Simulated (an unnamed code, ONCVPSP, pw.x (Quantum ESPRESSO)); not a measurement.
## Equation-of-state test of one ONCV potential (C)

```
Element                 : C
Generator               : ONCVPSP 4.0.1.1 (patched build)
Type                    : optimised norm-conserving Vanderbilt (ONCV)
Functional              : PBEsol
Relativity              : scalar-relativistic
Frozen core             : [He]
Valence charge          : 4
Reference configuration : 2s1.75 2p2.25
Partial waves           : 2s: rc 1.00 bohr, ncon 3, nbas 7, qcut 6.4 1/bohr, local; 2p: rc 2.55 bohr, ncon 3, nbas 7, qcut 6.9 1/bohr, 1 projector; d scattering state at 0.44 Ha: rc 2.25 bohr, ncon 3, nbas 6, qcut 5 1/bohr, 3 projectors, debl 0.8 Ha
Local potential         : the s channel
Core correction         : Teter function, fcfact 4.5, rcfact 1.25
```

Crystal test: fcc C in pw.x 7.5, no spin, 18³ k-points, Fermi–Dirac smearing 0.01 Ry, cutoffs 145/580 Ry. The reference is all-electron LAPW (unnamed code) with the same functional, mesh and smearing; V0 and B0 come from Birch–Murnaghan fits to the pressures at five volumes. Errors are pseudo minus all-electron; Δ is the rms difference of the E(V) curves that follow from these fits, minima aligned, over ±6 % about the mean V0. Mesh and smearing are coarse, so the numbers serve the comparison and aren't converged zero-temperature values; the lattice is a test structure that the element need not adopt.

```csv
V (Å³/atom),P all-electron (GPa),P pseudo (GPa)
6.796,5.38,7.23
6.975,0.61,2.53
7.154,-3.62,-1.67
7.333,-7.38,-5.41
7.512,-10.73,-8.75
```

All-electron: a0 = 3.037 Å (V0 = 7.00 Å³/atom), B0 = 172.8 GPa.

Pseudopotential: mean pressure error (GPa): +1.94; a0 (Å): 3.048; a0 error (%): +0.38; B0 error (%): -5.0; Δ (meV/atom): 2.9. The largest radius (2.55 bohr) exceeds half the bond length (2.04 bohr), so the spheres overlap, which is one possible source of error among others.

At the middle volume, how do free energy and pressure move when the wave cutoff is lowered (ecutrho kept at four times it)?

| cutoff (Ry) | shift of F (meV/atom) | shift of P (GPa) |
| --- | --- | --- |
| 65 | +8.8 | -0.15 |
| 87 | +2.8 | -0.03 |
| 116 | +2.0 | +0.07 |

The run at the middle volume (195 k-points, 5 iterations) took about 28 s on one core of a shared host (Neoverse-N1, 64 threads, 124 GiB, load 62).
